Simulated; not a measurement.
A relaxation of cell and atoms of a 12-atom cell of SiGe3O8 built on tetragonal HfO2 (relaxed group Pmm2) with the program, at the level PBE. The start is a rough guess from atomic radii.

Input (YAML):
```yaml
crystal:
  lattice:
    - [3.00248313, 0.0, 0.0]
    - [0.0, 6.00496626, 0.0]
    - [0.0, 0.0, 4.36434561]
  atoms:
    - { symbol: Ge, position: [0.5, 0.25, 0.5] }
    - { symbol: Ge, position: [0.0, 0.0, 0.0] }
    - { symbol: O, position: [0.5, 0.0, 0.30279212] }
    - { symbol: O, position: [0.0, 0.25, 0.19720788] }
    - { symbol: O, position: [0.0, 0.25, 0.69720788] }
    - { symbol: O, position: [0.5, 0.0, 0.80279212] }
    - { symbol: Ge, position: [0.5, 0.75, 0.5] }
    - { symbol: Si, position: [0.0, 0.5, 0.0] }
    - { symbol: O, position: [0.5, 0.5, 0.30279212] }
    - { symbol: O, position: [0.0, 0.75, 0.19720788] }
    - { symbol: O, position: [0.0, 0.75, 0.69720788] }
    - { symbol: O, position: [0.5, 0.5, 0.80279212] }
kpoints:
  mp_grid: { grid: [8, 4, 6] }
hamiltonian:
  xc: pbe
scf:
  occupations: { method: fermi_dirac, width: 0.02 }
relax:
  f_tol: 0.005
  cell: {}
output:
  write_density: true
  write_potential: true
  elf: true
  volumetric_format: npy
```

Problem. It ran on 1 × NVIDIA H100 80GB HBM3 with 2 threads of AMD EPYC 7R13 Processor (Zen 3) (shared host), load about 3.2 per core. About how long did it take, and how much host memory at the peak?

Solution. About 3.5 min, with a peak of 1.4 GiB.

Output, abridged:
```
Functional definition: PBE
Crystal: 12 atoms, lattice volume = 78.688 Å³
Basis set: ecut = 420 eV, 1529 PW (Γ)
Bands: 59, of which v1, the nominal top of the filled ones, is band 47 counted from 1 (46 counted from 0)
Symmetry: 4 space group operations
Space group: Pmm2 (ITA 25)
k-points: 60 of 192 (time reversal used)
preconditioner: auto → Resta (q_TF=auto, 2.810 Å⁻¹)  ε∞=4.0  [insulator: Δε(μ)=3.845 eV  σ=0.020 eV  ℏωp=40.6 eV]
SCF 1 converged in 8 iterations: F = -18045.681769 eV  dr2 = 4.16e-9
relax step 1: F+E_penalty+E_count = -18045.68176944 eV  max|allowed force component| = 4.129e0 eV/Å  Δτ_max = 0.0000 Å  P = +147.286 GPa  Ω = 78.688 Å³
SCF 2 converged in 8 iterations: F = -18052.508191 eV  dr2 = 7.11e-8
relax step 2: F+E_penalty+E_count = -18052.50819115 eV  max|allowed force component| = 2.679e0 eV/Å  Δτ_max = 0.0523 Å  P = +72.247 GPa  Ω = 88.057 Å³
SCF 3 converged in 8 iterations: F = -18055.911218 eV  dr2 = 1.74e-7
relax step 3: F+E_penalty+E_count = -18055.91121813 eV  max|allowed force component| = 1.816e0 eV/Å  Δτ_max = 0.0637 Å  P = +25.577 GPa  Ω = 97.444 Å³
SCF 4 converged in 7 iterations: F = -18057.160648 eV  dr2 = 4.13e-7
relax step 4: F+E_penalty+E_count = -18057.16064772 eV  max|allowed force component| = 9.672e-1 eV/Å  Δτ_max = 0.0955 Å  P = +14.628 GPa  Ω = 101.200 Å³
SCF 5 converged in 7 iterations: F = -18057.608275 eV  dr2 = 6.93e-8
relax step 5: F+E_penalty+E_count = -18057.60827479 eV  max|allowed force component| = 4.585e-1 eV/Å  Δτ_max = 0.0895 Å  P = -2.092 GPa  Ω = 107.328 Å³
SCF 6 converged in 6 iterations: F = -18057.641574 eV  dr2 = 1.07e-7
relax step 6: F+E_penalty+E_count = -18057.64157402 eV  max|allowed force component| = 1.556e-1 eV/Å  Δτ_max = 0.0326 Å  P = -0.104 GPa  Ω = 106.810 Å³
SCF 7 converged in 6 iterations: F = -18057.649781 eV  dr2 = 3.17e-8
relax step 7: F+E_penalty+E_count = -18057.64978051 eV  max|allowed force component| = 1.859e-1 eV/Å  Δτ_max = 0.0195 Å  P = +0.185 GPa  Ω = 106.748 Å³
[…]
relax step 55: F+E_penalty+E_count = -18060.60294407 eV  max|allowed force component| = 6.438e-3 eV/Å  Δτ_max = 0.0013 Å  P = -0.010 GPa  Ω = 140.188 Å³
SCF 56 converged in 6 iterations: F = -18060.602919 eV  dr2 = 3.63e-10
relax step 56: F+E_penalty+E_count = -18060.60291882 eV  max|allowed force component| = 3.980e-3 eV/Å  Δτ_max = 0.0004 Å  P = -0.003 GPa  Ω = 140.192 Å³
SCF 57 converged in 8 iterations: F = -18060.607699 eV  dr2 = 1.82e-11
relax step 57: F+E_penalty+E_count = -18060.60769912 eV  max|allowed force component| = 3.617e-3 eV/Å  Δτ_max = 0.0000 Å  P = +0.009 GPa  Ω = 140.192 Å³  (SCF on a basis re-selected at this cell)
SCF 58 converged in 8 iterations: F = -18060.605256 eV  dr2 = 1.66e-9
relax step 58: F+E_penalty+E_count = -18060.60525647 eV  max|allowed force component| = 1.048e-2 eV/Å  Δτ_max = 0.0060 Å  P = +0.036 GPa  Ω = 140.761 Å³
SCF 59 converged in 6 iterations: F = -18060.605276 eV  dr2 = 1.16e-9
relax step 59: F+E_penalty+E_count = -18060.60527639 eV  max|allowed force component| = 4.044e-3 eV/Å  Δτ_max = 0.0005 Å  P = -0.020 GPa  Ω = 140.759 Å³
SCF 60 converged in 7 iterations: F = -18060.607917 eV  dr2 = 4.09e-11
relax step 60: F+E_penalty+E_count = -18060.60791654 eV  max|allowed force component| = 4.034e-3 eV/Å  Δτ_max = 0.0000 Å  P = -0.015 GPa  Ω = 140.759 Å³  (SCF on a basis re-selected at this cell)
SCF converged after 7 iterations
Free energy (F): -18060.607917 eV
Fermi energy:    6.854815 eV
--- Per-component energies (eV) ---
  E_band       = -634.342061
  E_kinetic    = 1789.414901
  E_local      = -12873.308008
  E_nonlocal   = 1680.318141
  E_hartree    = 5510.457390
  E_xc         = -870.428100
  E_vxc        = -993.104240
  E_paw        = -7856.626335
  E_vpaw       = -1258.598677
  E_ewald      = -5440.456551
--- Forces (eV/Å), atoms counted from 1 ---
  atom   1  Ge      0.00000    -0.00070    -0.00095
  atom   2  Ge      0.00000      0.00000      0.00403
  atom   3  O       0.00000      0.00000      0.00354
  atom   4  O       0.00000    -0.00251    -0.00191
  atom   5  O       0.00000      0.00018      0.00016
  atom   6  O       0.00000      0.00000    -0.00152
  atom   7  Ge      0.00000      0.00070    -0.00095
  atom   8  Si      0.00000      0.00000    -0.00118
  atom   9  O       0.00000      0.00000      0.00097
  atom  10  O       0.00000      0.00251    -0.00191
  atom  11  O       0.00000    -0.00018      0.00016
  atom  12  O       0.00000      0.00000    -0.00046
--- Stress (GPa, compression-positive) ---
       -0.024549       0.000000       0.000000
        0.000000      -0.041577       0.000000
        0.000000       0.000000       0.021952
  P = ⅓ Tr σ = -0.0147 GPa (-0.147 kbar)
--- Relaxed structure (52 steps of the walk, 49 accepted, 8 SCFs on fresh bases) ---
  F+E_penalty+E_count = -18060.60791654 eV   max|allowed force component| = 4.034e-3 eV/Å
  cell:  # Å, volume = 140.7590 Å³
    - [3.582916, 0.000000, 0.000000]
    - [0.000000, 5.733497, 0.000000]
    - [0.000000, 0.000000, 6.852039]
  atoms:
    - { symbol: Ge, position: [0.500000, 0.253155, 0.586720] }
    - { symbol: Ge, position: [0.000000, 0.000000, -0.068766] }
    - { symbol: O, position: [0.500000, 0.000000, 0.436011] }
    - { symbol: O, position: [0.000000, 0.270932, 0.055296] }
    - { symbol: O, position: [0.000000, 0.265447, 0.684754] }
    - { symbol: O, position: [0.500000, 0.000000, 0.824008] }
    - { symbol: Ge, position: [0.500000, 0.746845, 0.586720] }
    - { symbol: Si, position: [0.000000, 0.500000, -0.101155] }
    - { symbol: O, position: [0.500000, 0.500000, 0.429706] }
    - { symbol: O, position: [0.000000, 0.729068, 0.055296] }
    - { symbol: O, position: [0.000000, 0.734553, 0.684754] }
    - { symbol: O, position: [0.500000, 0.500000, 0.826656] }
```

Planar averages along the third cell vector, from rho_z.tsv and v_z.tsv (valence density with its augmentation; electrostatic potential energy of an electron, of which only differences have a meaning):
```tsv
z (Å)	ρ (e/Å³)	v_es (eV)
0.00	0.648	0.93
0.29	0.736	2.43
0.57	0.623	5.56
0.86	0.300	9.69
1.14	0.103	12.92
1.43	0.039	13.68
1.71	0.026	13.85
2.00	0.048	13.59
2.28	0.137	12.50
2.57	0.384	8.76
2.86	0.676	5.05
3.14	0.684	2.77
3.57	0.610	0.91
3.85	1.517	-0.85
4.14	1.806	-2.89
4.43	1.026	-3.99
4.71	0.881	-2.09
5.00	0.735	1.54
5.28	0.697	1.72
5.57	0.836	-1.57
5.85	0.810	-4.56
6.14	0.904	-3.94
6.42	1.134	-1.10
6.71	0.706	0.43
```

In 52 steps the volume changed by +78.9 %; between the first SCF and the last, each on a basis chosen for its cell, the energy fell by 1244 meV an atom. At the end: space group Pmm2 (No. 25), orthorhombic; conventional cell a = 3.583 Å, b = 5.733 Å, c = 6.852 Å, 11.73 Å³ an atom. Ge is surrounded by 6 O at 1.78–2.18 Å; Ge is surrounded by 6 O at 1.77–2.27 Å; O is surrounded by 2 Ge at 1.78 Å; O is surrounded by 1 Si at 1.70 Å and 1 Ge at 1.77 Å; O is surrounded by 3 Ge at 1.91–2.27 Å and 1 Si at 1.99 Å; O is surrounded by 4 Ge at 1.94–2.18 Å; Si is surrounded by 6 O at 1.70–1.99 Å (further sites aren't listed).

(Calculated; spin-unpolarised; the phase may be known or hypothetical.)
